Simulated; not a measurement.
Theory: DFT PBE, scalar-relativistic, plane waves, PAW. Each cell gets a short relaxation within its symmetry: 420 eV, a coarse mesh through Γ, smearing of 0.2 eV, at most 16 steps to 0.08 eV/Å and 0.8 GPa. No spin polarisation. Energies are free energies per atom, good to about 0.1 eV/atom between metallic cells, end volumes are rough, and groups of ends are read at 0.1 Å.

Two trial cells of LuIn2SiAu2, not yet relaxed:

A.

```cif
data_structure
_symmetry_space_group_name_H-M 'P-4m2'
_symmetry_Int_Tables_number 115
_cell_length_a 4.3784
_cell_length_b 4.3784
_cell_length_c 7.3075
_cell_angle_alpha 90.000
_cell_angle_beta 90.000
_cell_angle_gamma 90.000
_cell_volume 140.09
loop_
_atom_site_label
_atom_site_type_symbol
_atom_site_symmetry_multiplicity
_atom_site_Wyckoff_symbol
_atom_site_fract_x
_atom_site_fract_y
_atom_site_fract_z
_atom_site_occupancy
Lu1 Lu 1 b 0.50000 0.50000 0.00000 1
In1 In 2 g 0.50000 0.00000 0.31821 1
Si1 Si 1 a 0.00000 0.00000 0.00000 1
Au1 Au 2 g 0.50000 0.00000 0.82913 1
```

B.

```cif
data_structure
_symmetry_space_group_name_H-M 'Cmmm'
_symmetry_Int_Tables_number 65
_cell_length_a 5.8460
_cell_length_b 10.1256
_cell_length_c 4.3932
_cell_angle_alpha 90.000
_cell_angle_beta 90.000
_cell_angle_gamma 90.000
_cell_volume 260.05
loop_
_atom_site_label
_atom_site_type_symbol
_atom_site_symmetry_multiplicity
_atom_site_Wyckoff_symbol
_atom_site_fract_x
_atom_site_fract_y
_atom_site_fract_z
_atom_site_occupancy
Lu1 Lu 2 c 0.50000 0.00000 0.50000 1
In1 In 4 f 0.25000 0.25000 0.50000 1
Si1 Si 2 a 0.00000 0.00000 0.00000 1
Au1 Au 4 i 0.50000 0.83333 0.00000 1
```

**Question.** Does the order of the two change on relaxation?

**Answer.** As given, A is lower by 0.17 eV/atom. Relaxed, A is lower by 0.42 eV/atom, so the order holds. A goes from P-4m2 at 23.3 Å³/atom to P-4m2 at 21.8 Å³/atom and gains 0.45 eV/atom. B goes from Cmmm at 21.7 Å³/atom to Cmmm at 24.7 Å³/atom and gains 0.20 eV/atom. The closest pair in A goes from Lu–Au and Si–Au at 2.52 Å to In–Au at 2.85 Å. The closest pair in B goes from In–Au and Lu–Au at 2.77 Å to In–In at 2.73 Å. At the end: the shortest distance is 2.85 Å (In–Au) in A and 2.73 Å (In–In) in B.

These runs have no spin–orbit coupling, which can matter for Au.

Run times: of two of the runs behind this (PBE cell relaxation; inputs of 6 atoms), the shorter needed 32 s of wall time and the longer 42 s, on one thread of AMD EPYC 9R45 (Zen 5). Launch command: `dft run input.yaml --threads 1 --pin off --max-ram 2560MiB --backend cpu --events-out ev --progress --plain --runs-dir out`. The hosts were shared, so the times are rough. The program was a development build.
